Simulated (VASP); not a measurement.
Write the native input for VASP 6.6.1 that does the following.

```
Task                   : band structure
Functional             : PBE
Potentials or basis    : VASP PAW PBE potentials, release 64 (Ti_sv, C)
Cutoff                 : 520 eV
k mesh                 : 6 × 6 × 6
Occupations            : gaussian, width 0.1 eV
Spin                   : no spin polarisation
Further INCAR settings : ALGO = Fast; EDIFF = 1e-06; NBANDS = 68
```

The structure of Ti2C lies in POSCAR:

```
Ti2C
1.0
    0.0000000000      4.3186100000      4.3186100000
    4.3186100000      0.0000000000      4.3186100000
    4.3186100000      4.3186100000      0.0000000000
Ti C
8 4
Direct
    0.8811840000      0.8811840000      0.8811840000
    0.8811840000      0.3564490000      0.8811840000
    0.8811840000      0.8811840000      0.3564490000
    0.3688160000      0.3688160000      0.8935510000
    0.3688160000      0.8935510000      0.3688160000
    0.3564490000      0.8811840000      0.8811840000
    0.3688160000      0.3688160000      0.3688160000
    0.8935510000      0.3688160000      0.3688160000
    0.1250000000      0.6250000000      0.1250000000
    0.1250000000      0.1250000000      0.6250000000
    0.6250000000      0.1250000000      0.1250000000
    0.1250000000      0.1250000000      0.1250000000
```

The cell was built by a generator and needn't be a form met in nature.

These files were run (other wordings do the same):

INCAR

```
PREC = Accurate
ENCUT = 520
EDIFF = 1E-6
ISMEAR = 0
SIGMA = 0.1
LREAL = False
LASPH = True
NELM = 80
ALGO = Fast
ISIF = 2
LWAVE = False
LCHARG = False
LMAXMIX = 4
GGA = PE
NBANDS = 68
```

KPOINTS

```
Automatic mesh
0
Gamma
  6 6 6
```

KPOINTS_OPT

```
path GXWKGLUWLK,UX
10
line-mode
reciprocal
 0.0000000000  0.0000000000  0.0000000000  G
 0.5000000000  0.0000000000  0.5000000000  X

 0.5000000000  0.0000000000  0.5000000000  X
 0.5000000000  0.2500000000  0.7500000000  W

 0.5000000000  0.2500000000  0.7500000000  W
 0.3750000000  0.3750000000  0.7500000000  K

 0.3750000000  0.3750000000  0.7500000000  K
 0.0000000000  0.0000000000  0.0000000000  G

 0.0000000000  0.0000000000  0.0000000000  G
 0.5000000000  0.5000000000  0.5000000000  L

 0.5000000000  0.5000000000  0.5000000000  L
 0.6250000000  0.2500000000  0.6250000000  U

 0.6250000000  0.2500000000  0.6250000000  U
 0.5000000000  0.2500000000  0.7500000000  W

 0.5000000000  0.2500000000  0.7500000000  W
 0.5000000000  0.5000000000  0.5000000000  L

 0.5000000000  0.5000000000  0.5000000000  L
 0.3750000000  0.3750000000  0.7500000000  K

 0.6250000000  0.2500000000  0.6250000000  U
 0.5000000000  0.0000000000  0.5000000000  X
```

Potentials or basis: VASP PAW PBE potentials, release 64 (Ti_sv, C).

Command:

```bash
$ cat potpaw_PBE.64/Ti_sv/POTCAR potpaw_PBE.64/C/POTCAR > POTCAR
$ mpirun -np 1 vasp_std > vasp.out
```

It gave:

The pressure is 0.0 GPa and the band gap along the path is none (metal or under the smearing width).

It took 37 min on 1 thread of AMD EPYC 7R13 Processor (Zen 3), on a shared host, peak memory 0.45 GiB.
